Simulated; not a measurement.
The calculation used DFT PBE, scalar-relativistic, plane waves, PAW. Several structures of TiTe3Se were relaxed, and the powder pattern of one of them was computed from 10° to 70° in 2θ (λ = 1.5406 Å; lines under 1 % are left out).

Cu Kα1 powder pattern (kinematic, no thermal factors).
```csv
2θ (°),relative intensity
16.37,55
28.55,91
33.09,100
37.12,29
47.49,71
50.57,15
56.35,39
59.10,24
61.77,7
69.42,11
```

Question: Which structure gives it?
A.

```cif
data_structure
_symmetry_space_group_name_H-M 'P4mm'
_symmetry_Int_Tables_number 99
_cell_length_a 4.8212
_cell_length_b 4.8212
_cell_length_c 9.4547
_cell_angle_alpha 90.000
_cell_angle_beta 90.000
_cell_angle_gamma 90.000
_cell_volume 219.77
loop_
_atom_site_label
_atom_site_type_symbol
_atom_site_symmetry_multiplicity
_atom_site_Wyckoff_symbol
_atom_site_fract_x
_atom_site_fract_y
_atom_site_fract_z
_atom_site_occupancy
Ti1 Ti 1 b 0.50000 0.50000 0.41963 1
Te1 Te 2 c 0.50000 0.00000 0.55624 1
Te2 Te 1 b 0.50000 0.50000 0.91893 1
Se1 Se 1 b 0.50000 0.50000 0.17759 1
```

B.

```cif
data_structure
_symmetry_space_group_name_H-M 'Pm-3m'
_symmetry_Int_Tables_number 221
_cell_length_a 5.4108
_cell_length_b 5.4108
_cell_length_c 5.4108
_cell_angle_alpha 90.000
_cell_angle_beta 90.000
_cell_angle_gamma 90.000
_cell_volume 158.41
loop_
_atom_site_label
_atom_site_type_symbol
_atom_site_symmetry_multiplicity
_atom_site_Wyckoff_symbol
_atom_site_fract_x
_atom_site_fract_y
_atom_site_fract_z
_atom_site_occupancy
Ti1 Ti 1 a 0.00000 0.00000 0.00000 1
Te1 Te 3 c 0.00000 0.50000 0.50000 1
Se1 Se 1 b 0.50000 0.50000 0.50000 1
```

C.

```cif
data_structure
_symmetry_space_group_name_H-M 'R-3m:H'
_symmetry_Int_Tables_number 166
_cell_length_a 6.6280
_cell_length_b 6.6280
_cell_length_c 11.5298
_cell_angle_alpha 90.000
_cell_angle_beta 90.000
_cell_angle_gamma 120.000
_cell_volume 438.64
loop_
_atom_site_label
_atom_site_type_symbol
_atom_site_symmetry_multiplicity
_atom_site_Wyckoff_symbol
_atom_site_fract_x
_atom_site_fract_y
_atom_site_fract_z
_atom_site_occupancy
Ti1 Ti 3 a 0.00000 0.00000 0.00000 1
Te1 Te 9 d 0.16667 0.33333 0.83333 1
Se1 Se 3 b 0.33333 0.66667 0.16667 1
```

Answer: B. Its strongest line, at 2θ = 33.09°, has d = λ/(2 sin θ) = 2.705 Å and is the (2 0 0) reflection of the conventional Pm-3m cell with a = 5.411 Å. The others have their strongest lines at 27.8° (A); 34.9° (C).

The cells needn't be stable.
